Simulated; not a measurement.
All numbers below come from DFT PBE, scalar-relativistic, plane waves, PAW. Settings: cutoff 420 eV, Γ-centred meshes spaced at most about 0.3 Å⁻¹, and about 0.25 Å⁻¹ or finer for metals (2π included), Gaussian smearing. No spin polarisation.

These are static total energies at zero pressure.

Question: Which of these relaxed structures of La2TaO5 is the lowest in energy?
A. Space group I-4m2 (No. 119), tetragonal, a = 3.909 Å, c = 15.683 Å. La is surrounded by 2 O at 2.41 Å, 4 O at 2.81 Å, 5 O at 3.15–3.34 Å and 4 Ta at 3.73 Å; around Ta lie 6 O at 1.95–2.00 Å and 8 La at 3.73 Å; around O on a site of symmetry 2mm lie 2 Ta at 1.95 Å; O on a second site of symmetry 2mm is surrounded by 1 Ta at 2.00 Å, 6 O at 2.74–2.82 Å and 4 La at 2.81 Å; 1 more site not described.
B. Space group Cmcm (No. 63), orthorhombic, a = 4.078 Å, b = 12.217 Å, c = 11.011 Å. Around La lie 5 O at 2.33–2.49 Å, 1 O at 2.74 Å and 3 Ta at 3.64–3.66 Å; Ta is surrounded by 2 O at 1.96 Å, 4 O at 2.08–2.15 Å and 6 La at 3.64–3.66 Å; around O on a site of symmetry m lie 1 Ta at 1.96 Å and 2 La at 2.40–2.44 Å; O on a second site of symmetry m is surrounded by 1 Ta at 2.15 Å, 2 La at 2.33 Å and 1 La at 2.49 Å; 1 more site not described.
C. Space group I4/m (No. 87), tetragonal, a = 9.047 Å, c = 6.193 Å. Around La lie 8 O at 2.43–2.64 Å, 2 Ta at 3.55 Å, 1 La at 3.74 Å, 6 La at 4.07–4.21 Å and 2 Ta at 4.09 Å; around Ta lie 4 O at 1.94 Å, 1 Ta at 2.80 Å, 1 Ta at 3.39 Å, 4 La at 3.55 Å, 8 O at 3.63–3.66 Å and 4 La at 4.09 Å; O on a site of symmetry 1 has 1 Ta at 1.94 Å, 3 La at 2.56–2.64 Å and 5 O at 2.72–3.04 Å; around O on a site of symmetry -4 lie 4 La at 2.43 Å and 6 O at 2.93–3.10 Å.

Answer: C. The next of these, B, lies 129 meV/atom higher. Counting O atoms around La and Ta (those within 1.25 times the shortest such distance or 1.15 times the sum of covalent radii, 1.27 where that leaves under three; a plus sign parts nearer from farther groups): C has La 8, Ta 4; B has La 5+1, Ta 6; A has La 2+4, Ta 6. All come from invented guesses.

These runs have no spin–orbit coupling, which can matter for Ta. In I-4m2 an odd number of electrons in the primitive cell allows no gap without spin; a larger cell or a magnetic state could open one. A magnetic state wasn't ruled out in cells without spin, among them I-4m2. Cells relaxed within their symmetry can be saddle points. Some structure types and database cells were kept out of the candidates from the start, so a known form may be missing.
